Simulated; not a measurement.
## Property card of a GeCl2 sheet

It was reached by relaxing an invented guess, and it needn't be the stable form of this composition.

Theory: DFT PBE+D3(BJ), scalar-relativistic, plane waves, PAW. Settings: cutoff 420 eV, Γ-centred mesh 6×6×1 on the computed 6-atom cell, Gaussian smearing of 0.02 eV; no spin polarisation.

Only a and b repeat, and vacuum parts the sheet from its images along c.

```
CELL_PARAMETERS angstrom
3.89156 0.00000 0.00000
-1.94578 3.37019 0.00000
0.00000 0.00000 41.75037
ATOMIC_POSITIONS crystal
Ge 0.00000 0.00000 0.20373
Ge 0.33333 0.66667 0.34716
Cl 0.66667 0.33333 0.16799
Cl 0.33333 0.66667 0.23936
Cl 0.66667 0.33333 0.38290
Cl 0.00000 0.00000 0.31154
```

Energies over the elements count from the elements' standard structures at the same level (Cl₂ as a molecule), with no fitted energy shifts.

```yaml
Layer_group: p-3m1 (No. 72)
In-plane_cell: a = 3.892 Å, b = 3.892 Å, γ = 120.0°
Area_per_atom: 2.19 Å²
Thickness_between_the_outermost_nuclei: 8.97 Å
Energy_over_the_elements: −0.867 eV/atom
Band_gap_over_mesh_and_path: 2.65 eV
Löwdin_character_of_the_top_1_eV_of_the_valence_band: Cl 3p 73 %, Ge 4s 26 %
Löwdin_character_of_the_lowest_1_eV_of_the_conduction_band: Ge 4p 77 %, Cl 3p 12 %, Cl 3s 8 %
Bader_charges_e: Ge1 1.14, Ge2 1.14, Cl3 -0.57, Cl4 -0.57, Cl5 -0.57, Cl6 -0.57
```

Levels along Γ–M–K–Γ, in eV from a zero inside the gap, sorted by energy at each point. Points in fractions of the primitive reciprocal vectors: Γ (0.000 0.000 0.000), M (0.500 0.000 0.000), K (0.333 0.333 0.000).
```csv
point,"k (1/Å, with 2π)",band 25,band 26,band 27,band 28,band 29,band 30,band 31
Γ,0.000,-3.01,-2.91,-2.10,-1.62,1.33,1.40,2.75
-,0.133,-2.94,-2.86,-1.90,-1.55,1.50,1.55,2.67
-,0.266,-2.90,-2.84,-1.60,-1.45,1.84,1.91,2.62
-,0.400,-2.89,-2.85,-1.47,-1.44,2.01,2.19,2.88
-,0.533,-2.92,-2.87,-1.59,-1.48,2.08,2.32,3.26
-,0.666,-2.95,-2.90,-1.78,-1.60,2.16,2.39,3.36
-,0.799,-2.98,-2.92,-1.93,-1.72,2.21,2.42,3.42
M,0.932,-2.99,-2.92,-1.99,-1.77,2.23,2.42,3.43
-,1.009,-3.01,-2.92,-1.94,-1.73,2.28,2.47,3.41
-,1.086,-3.05,-2.91,-1.83,-1.63,2.43,2.60,3.36
-,1.163,-3.07,-2.92,-1.69,-1.51,2.64,2.79,3.30
-,1.240,-3.07,-2.95,-1.55,-1.40,2.87,2.97,3.26
-,1.317,-3.06,-3.00,-1.45,-1.34,3.07,3.09,3.26
-,1.393,-3.07,-3.06,-1.38,-1.32,3.12,3.20,3.28
K,1.470,-3.15,-3.07,-1.33,-1.33,3.13,3.26,3.26
-,1.624,-3.10,-2.99,-1.41,-1.31,3.07,3.17,3.28
-,1.778,-3.05,-2.87,-1.47,-1.32,2.92,3.06,3.08
-,1.932,-3.06,-2.80,-1.47,-1.33,2.71,2.79,2.86
-,2.085,-3.10,-2.79,-1.43,-1.37,2.42,2.46,2.64
-,2.239,-3.03,-2.80,-1.53,-1.43,2.01,2.04,2.55
-,2.393,-2.99,-2.85,-1.85,-1.53,1.55,1.60,2.65
Γ,2.547,-3.01,-2.91,-2.10,-1.62,1.33,1.40,2.75
```

The last run used a 6×6×1 mesh for its 6-atom cell and Gaussian smearing of 0.02 eV. Kohn–Sham gaps at this level usually fall short of measured ones.

Timing: one of the runs behind this, the PBE+D3(BJ) single point (6 atoms in its input), took 21 s of wall time on 4 threads of Arm Neoverse V2, with a peak memory of 1.1 GiB. Command: `dft run input.yaml --threads 4 --pin off --max-ram 8192MiB --backend cpu --events-out ev --progress --plain --runs-dir out`. The host was shared, and the program was a development build.
